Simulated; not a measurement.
AlGa3Sb4 as one 8-atom ordering on the zincblende lattice, 8 atoms and 102 valence electrons in a cell of about 232 Å³, was run 8 times in a plane-wave code, each time on 4 threads of Intel(R) Xeon(R) 6975P-C (Granite Rapids), with other jobs on the host. The times are single readings and vary with the host's load.

```tsv
run	k mesh	irreducible k	cutoff (eV)	plane waves	bands	SCF iterations	wall time	peak host memory (GiB)
relaxation, PBE	4×4×4	10	420	4697	62	32	6.8 s	0.7
relaxation, r2SCAN	4×4×4	10	500	5887	62	39	17 s	1.1
bands, PBE	4×4×4	10	420	4553	57	7	6.1 s	0.95
single point, r2SCAN	4×4×4	10	500	5887	57	7	?	?
single point, HSE06	2×2×2	4	420	4553	57	19	?	?
single point, PBE+SOC	4×4×4	10	420	4553	114	10	?	?
field response, r2SCAN	4×4×4	21	500	5887	62	15	110 s	2.9
single point, PBE0	2×2×2	4	420	4553	57	22	?	?
```

Task: What time and memory did the runs marked ? need?

Result:
```tsv
run	wall time	peak host memory (GiB)
single point, r2SCAN	4.1 s	1
single point, HSE06	24 s	1.7
single point, PBE+SOC	17 s	2.4
single point, PBE0	24 s	1.6
```

Only the levels marked +SOC include spin-orbit coupling.

Small gaps with spin-orbit coupling can be splittings of inverted bands, not the fundamental gap; semilocal functionals often invert bands that the real crystal keeps in order.
